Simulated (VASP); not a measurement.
## KH (wurtzite): one PBEsol relaxation of cell and atoms in two programs

Start cell

```xyz
4
Lattice="4.7485 0.0000 0.0000 -2.3743 4.1124 0.0000 0.0000 0.0000 5.6644" Properties=species:S:1:pos:R:3 pbc="T T T"
K     0.0000    2.7416   -0.3548
K     2.3743    1.3708    2.4774
H     0.0000    2.7416    2.4789
H     2.3743    1.3708    5.3111
```

Each program uses its own PAW datasets. VASP's cell holds 20 valence electrons and the unnamed code's 20.

Cutoffs: 600 eV in VASP, 420 eV in the unnamed code. k meshes: 6×6×4 and 6×6×4.

```
                                              VASP                unnamed
relaxed cell vector lengths  4.689, 4.689, 5.573 Å  4.684, 4.684, 5.569 Å
        relaxed cell volume              106.12 Å³              105.81 Å³
```

Timing: the PBEsol relaxation behind this (4 atoms in its input) took 39 s on one MPI rank of Intel Xeon Platinum 8488C. Command: `mpirun -np 1 vasp_std`. The host was shared with other jobs, which can slow a run.
